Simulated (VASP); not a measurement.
# Si: free-energy difference between two settings

Si, Fd-3m (no. 227), 8 atoms in the cell. PBE, thermodynamic integration between two settings; PAW potentials Si (PBE set).

Temperature (K): 840; Time per coupling point (ps): 1; Difference taken: PBE less PBEsol.

## Input

01/INCAR.step1:
```
PREC = Normal
ENCUT = 270
EDIFF = 1e-05
LREAL = .FALSE.
ALGO = Fast
NELMIN = 4
NELM = 100
ISYM = 0
ISMEAR = 0
SIGMA = 0.05
LWAVE = .FALSE.
LCHARG = .FALSE.
IBRION = 0
ISIF = 2
TEBEG = 840
POTIM = 3.0
RANDOM_SEED = 673078 0 0
MDALGO = 2
SMASS = 0
VCAIMAGES = 0.211325
NCORE_IN_IMAGE1 = 2
NSW = 333
GGA = PE
```

01/INCAR.step2:
```
PREC = Normal
ENCUT = 270
EDIFF = 1e-05
LREAL = .FALSE.
ALGO = Fast
NELMIN = 4
NELM = 100
ISYM = 0
ISMEAR = 0
SIGMA = 0.05
LWAVE = .FALSE.
LCHARG = .FALSE.
IBRION = 0
ISIF = 2
TEBEG = 840
POTIM = 3.0
RANDOM_SEED = 673078 0 0
MDALGO = 2
SMASS = 0
VCAIMAGES = 0.788675
NCORE_IN_IMAGE1 = 2
NSW = 333
GGA = PE
```

02/INCAR.step1:
```
PREC = Normal
ENCUT = 270
EDIFF = 1e-05
LREAL = .FALSE.
ALGO = Fast
NELMIN = 4
NELM = 100
ISYM = 0
ISMEAR = 0
SIGMA = 0.05
LWAVE = .FALSE.
LCHARG = .FALSE.
IBRION = 0
ISIF = 2
TEBEG = 840
POTIM = 3.0
RANDOM_SEED = 673078 0 0
MDALGO = 2
SMASS = 0
VCAIMAGES = 0.211325
NCORE_IN_IMAGE1 = 2
NSW = 333
GGA = PS
```

02/INCAR.step2:
```
PREC = Normal
ENCUT = 270
EDIFF = 1e-05
LREAL = .FALSE.
ALGO = Fast
NELMIN = 4
NELM = 100
ISYM = 0
ISMEAR = 0
SIGMA = 0.05
LWAVE = .FALSE.
LCHARG = .FALSE.
IBRION = 0
ISIF = 2
TEBEG = 840
POTIM = 3.0
RANDOM_SEED = 673078 0 0
MDALGO = 2
SMASS = 0
VCAIMAGES = 0.788675
NCORE_IN_IMAGE1 = 2
NSW = 333
GGA = PS
```

INCAR.step1:
```
ALGO = Fast ; EDIFF = 1E-5
ENCUT = 270 ; IBRION = 0
ISIF = 2 ; ISMEAR = 0
ISYM = 0 ; LCHARG = False
LREAL = False ; LWAVE = False
MDALGO = 2 ; NCORE_IN_IMAGE1 = 2
NELM = 100 ; NELMIN = 4
NSW = 333 ; POTIM = 3.0
PREC = Normal ; RANDOM_SEED = 673078 0 0
SIGMA = 0.05 ; SMASS = 0
TEBEG = 840 ; VCAIMAGES = 0.211325
```

INCAR.step2, as INCAR.step1 but for:
```
- VCAIMAGES = 0.211325
+ VCAIMAGES = 0.788675
```

01/KPOINTS:
```
k-points
0
Gamma
  2 2 2
```

02/KPOINTS:
```
k-points
0
Gamma
  2 2 2
```

KPOINTS:
```
k-points
0
Gamma
  2 2 2
```

01/POSCAR:
```
Si
1.0
    5.4437023730      0.0000000000      0.0000000000
    0.0000000000      5.4437023730      0.0000000000
    0.0000000000      0.0000000000      5.4437023730
Si
8
Direct
    0.5000000000      0.0000000000      0.5000000000
    0.2500000000      0.2500000000      0.2500000000
    0.5000000000      0.5000000000      0.0000000000
    0.2500000000      0.7500000000      0.7500000000
    0.0000000000      0.0000000000      0.0000000000
    0.7500000000      0.2500000000      0.7500000000
    0.0000000000      0.5000000000      0.5000000000
    0.7500000000      0.7500000000      0.2500000000
```

02/POSCAR:
```
Si
1.0
    5.4437023730      0.0000000000      0.0000000000
    0.0000000000      5.4437023730      0.0000000000
    0.0000000000      0.0000000000      5.4437023730
Si
8
Direct
    0.5000000000      0.0000000000      0.5000000000
    0.2500000000      0.2500000000      0.2500000000
    0.5000000000      0.5000000000      0.0000000000
    0.2500000000      0.7500000000      0.7500000000
    0.0000000000      0.0000000000      0.0000000000
    0.7500000000      0.2500000000      0.7500000000
    0.0000000000      0.5000000000      0.5000000000
    0.7500000000      0.7500000000      0.2500000000
```

Commands (each step's output is kept before the next begins):
```
cat potpaw_PBE.64/Si/POTCAR > POTCAR
cp 01/INCAR.step1 01/INCAR
cp 02/INCAR.step1 02/INCAR
cp INCAR.step1 INCAR
mpirun -np 4 vasp_std > vasp.out
cp 01/INCAR.step2 01/INCAR
cp 02/INCAR.step2 02/INCAR
cp INCAR.step2 INCAR
mpirun -np 4 vasp_std > vasp.out
```

## Result

- Free-energy difference (meV/atom): 324.1
- Standard error (meV/atom): 0.3
- Energy difference of the perfect cell (meV/atom): 317.7
- Thermal part (meV/atom): 6.4

Integrand over the coupling parameter:

| Lambda | Weight | Integrand (meV/atom) | Standard error |
|---|---|---|---|
| 0.2113 | 0.5000 | 324.41 | 0.60 |
| 0.7887 | 0.5000 | 323.86 | 0.29 |

VASP 6.6.1 took 381 s on 4 cores (Intel Xeon 6975P-C (Granite Rapids)), a shared host.
